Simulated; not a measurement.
**Relaxing HgP in the zincblende structure**

Level of theory: DFT, PBEsol, scalar-relativistic, no spin polarisation; plane waves to 420 eV with PAW datasets, 10×10×10 k-mesh, Gaussian smearing of 0.05 eV; PAW files: the program's generated set soft_2.

The start was a prototype's sites filled with these elements, not a measured cell.

Starting cell:

```cif
data_structure
_symmetry_space_group_name_H-M 'P 1'
_symmetry_Int_Tables_number 1
_cell_length_a 3.6470
_cell_length_b 3.6470
_cell_length_c 3.6470
_cell_angle_alpha 60.000
_cell_angle_beta 60.000
_cell_angle_gamma 60.000
_cell_volume 34.30
loop_
_atom_site_label
_atom_site_type_symbol
_atom_site_fract_x
_atom_site_fract_y
_atom_site_fract_z
_atom_site_occupancy
Hg1 Hg 0.00000 0.00000 0.00000 1
P1 P 0.25000 0.25000 0.25000 1
```

The first steps of the search for zero pressure:

```csv
run,level,k-mesh,kind,V (Å³/atom),P (GPa),gap on the mesh (eV)
1,PBEsol,10×10×10,fixed cell,17.15,53.0,metal
2,PBEsol,10×10×10,fixed cell,19.21,26.8,metal
```

Question: At which volume does PBEsol reach zero pressure?

Answer: 24.09 Å³/atom, about 40.5 % over the start.

The steps that followed:

```csv
run,level,k-mesh,kind,V (Å³/atom),P (GPa),E − E(final) (meV/atom),gap on the mesh (eV)
3,PBEsol,10×10×10,fixed cell,21.51,10.2,73.9,metal
4,PBEsol,10×10×10,fixed cell,24.09,0.1,0.0,metal
```

The cell is relaxed to zero pressure at this level.

The final structure (symmetry read at 0.01 Å). The structure is cubic, space group F-43m (No. 216). The conventional cell has a = 5.777 Å, b = 5.777 Å, c = 5.777 Å, α = 90.00°, β = 90.00°, γ = 90.00°. Around Hg (site symmetry -43m) lie 4 P at 2.50 Å. P (site symmetry -43m) is surrounded by 4 Hg at 2.50 Å. (Neighbours are counted to 15 % beyond the shortest distance.)

- At the final geometry the gap, band path included, is zero (metallic).
- The equation of state gives B0 = 67 GPa and B0′ = 5.1.
- Against the elements' standard states, run alike and uncorrected, the formation energy is 0.39 eV/atom, so this structure is unstable against them at this level.

**Reading the result.**

With 25 valence electrons in the calculation's cell and no magnetic order, the bands, two electrons each, can't all be full or empty: band theory demands a metal.

These numbers lack spin–orbit coupling. Spin polarisation wasn't tried.

Run times: 9 of the runs behind this (PBEsol single point; inputs of 2 atoms) took 1.3 to 5.5 s of wall time each (median 1.6 s), on 4 threads (processor not recorded). The program was a development build.
